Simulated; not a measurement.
# How far is this Al3GaAs4 from the hull?

Method: DFT PBE, scalar-relativistic, plane waves, PAW. Settings: cutoff 420 eV, Γ-centred meshes spaced at most about 0.3 Å⁻¹ (2π included), Gaussian smearing. No spin polarisation.

The zero of energy is the elements' standard structures at the same level; no fitted shifts are applied.

These are static total energies at zero pressure. The reference form of As is held partly by dispersion forces, which this level lacks.

The competitors are the elements and 7 reference phases of this chemical system (from databases or known types: Al3Ga, Al3GaAs4, AlAs, AlGa3, AlGaAs2, Ga3As, GaAs), relaxed at the same level; other known phases may be missing.

The candidate was reached from: Al and Ga ordered on zinc blende sites.

```
Al Ga As
1.0
     4.05548    0.00000    0.00000
     0.00000    4.05548    0.00000
     0.00000    0.00000   11.45583
Al Ga As
3 1 4
Direct
  0.00000 0.00000 0.74976
  0.00000 0.00000 0.25024
  0.50000 0.50000 0.50000
  0.50000 0.50000 0.00000
  0.50000 0.00000 0.87413
  0.00000 0.50000 0.12587
  0.50000 0.00000 0.37511
  0.00000 0.50000 0.62489
```

**Question.** Where does it stand against these competitors?

**Answer.** Too close to call. Its formation energy is -0.452 eV/atom. The lowest competing mixture at this composition is this:

```tsv
phase	space group	source	share of atoms	ΔE_f (eV/atom)
AlAs	F-43m (No. 216)	COD	0.7500	-0.487
GaAs	F-43m (No. 216)	COD	0.2500	-0.352
```

The mixture lies at -0.453 eV/atom, and the candidate lies level with it within the noise. The candidate matches no cell in the subsets of the Crystallography Open Database and the Materials Project at hand. Checks: phonons real on a 2×2×1 q mesh, imaginary between its points (to 17i cm⁻¹, which can come from the interpolation).
